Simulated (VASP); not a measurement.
YSb:

```
Y Sb
1.0
     0.00000    3.15941    3.15941
     3.15941    0.00000    3.15941
     3.15941    3.15941    0.00000
Y Sb
1 1
Direct
  0.00000 0.00000 0.00000
  0.50000 0.50000 0.50000
```

The cell was built by a generator and needn't be a form met in nature.

| Quantity | Value |
| --- | --- |
| Program | VASP 6.6.1 |
| Task | relaxation of cell and atoms |
| Functional | PBE |
| Potentials or basis | VASP PAW PBE potentials, release 64 (Y_sv, Sb) |
| Cutoff | 600 eV |
| k mesh | 7 × 7 × 7 |
| Occupations | fermi-dirac, width 0.011 eV |
| Spin | no spin polarisation |

At the start: pressure -2.9 GPa; volume 31.54 Å³/atom.

**Question.** How do energy, volume and symmetry change on relaxing?

**Answer.** Over 3 steps the energy falls by 15.6 meV/atom and the volume is 29.89 Å³/atom (-5.2 %); space group Fm-3m (No. 225, to 0.05 Å).

The path:
| step | energy change (eV) | largest force (eV/Å) | pressure (GPa) | volume (Å³) |
| --- | --- | --- | --- | --- |
| 1 | 0.0000 | 0.0000 | -2.90 | 63.07 |
| 2 | -0.0207 | 0.0000 | 1.93 | 58.01 |
| 3 | -0.0311 | 0.0000 | -0.05 | 59.79 |

Final structure:
```xyz
2
Lattice="0.0000 3.1036 3.1036 3.1036 0.0000 3.1036 3.1036 3.1036 0.0000" Properties=species:S:1:pos:R:3 pbc="T T T"
Y     0.0000    0.0000    0.0000
Sb    3.1036    3.1036    3.1036
```

The PBE cell relaxation behind this (2 atoms in its input) took 52 s of wall time on one MPI rank of Intel Xeon 6975P-C (Granite Rapids). Launch command: `mpirun -np 1 vasp_std > vasp.out`. The host was shared with other jobs, which can slow a run.
